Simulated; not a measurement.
# CdBr2: the cost of one run

Method: DFT LDA, with the methods named in each step.

The COD entry's cell or inner coordinates are ideal or old and differ from later refinements, so a difference from it is no clean test against experiment.

1 further run of the same task is left out (it didn't finish). Runs told in other sessions of the task aren't counted.

## 1. The structure to begin with

The structure is trigonal, space group R-3m (No. 166). The conventional cell has a = 3.950 Å, b = 3.950 Å, c = 18.670 Å, α = 90.00°, β = 90.00°, γ = 120.00°. Cd (site symmetry -3m) is surrounded by 6 Br at 2.76 Å. Around Br (site symmetry 3m) lie 3 Cd at 2.76 Å.

Structure file:

```cif
data_structure
_symmetry_space_group_name_H-M 'P 1'
_symmetry_Int_Tables_number 1
_cell_length_a 6.6280
_cell_length_b 6.6280
_cell_length_c 6.6280
_cell_angle_alpha 34.672
_cell_angle_beta 34.672
_cell_angle_gamma 34.672
_cell_volume 84.09
loop_
_atom_site_label
_atom_site_type_symbol
_atom_site_fract_x
_atom_site_fract_y
_atom_site_fract_z
_atom_site_occupancy
Cd1 Cd 0.00000 0.00000 0.00000 1
Br1 Br 0.25000 0.25000 0.25000 1
Br2 Br 0.75000 0.75000 0.75000 1
```

Atoms are numbered in the order of the input: Cd1, Br2, Br3.

## 2. The bond as given, LAPW

File input.yaml:

```yaml
crystal:
  lattice:
    - [1.975, 1.1402667816, 6.2233333333]
    - [-1.975, 1.1402667816, 6.2233333333]
    - [0.0, -2.2805335633, 6.2233333333]
  atoms:
    - { symbol: Cd, position: [0.0, 0.0, 0.0] }
    - { symbol: Br, position: [0.25, 0.25, 0.25] }
    - { symbol: Br, position: [0.75, 0.75, 0.75] }
kpoints:
  mp_grid: { grid: [7, 7, 7] }
scf:
  occupations: { method: fermi_dirac, width: 0.03 }
hamiltonian:
  xc: lda
  pseudopotentials: { kind: all_electron, lapw: { basis_error: 0.001 } }
output:
  forces: true
  stress: true
  eigenvalues: true
  populations: true
```

On the command line:

```
dft run input.yaml --threads 1 --pin off --max-ram 3072MiB --backend cpu --events-out ev --progress --plain --runs-dir out
```

Q: Estimate wall time and peak memory on 1 thread of Intel Xeon Platinum 8488C (Sapphire Rapids), shared host.

About 18 s, with a peak of 0.48 GiB.
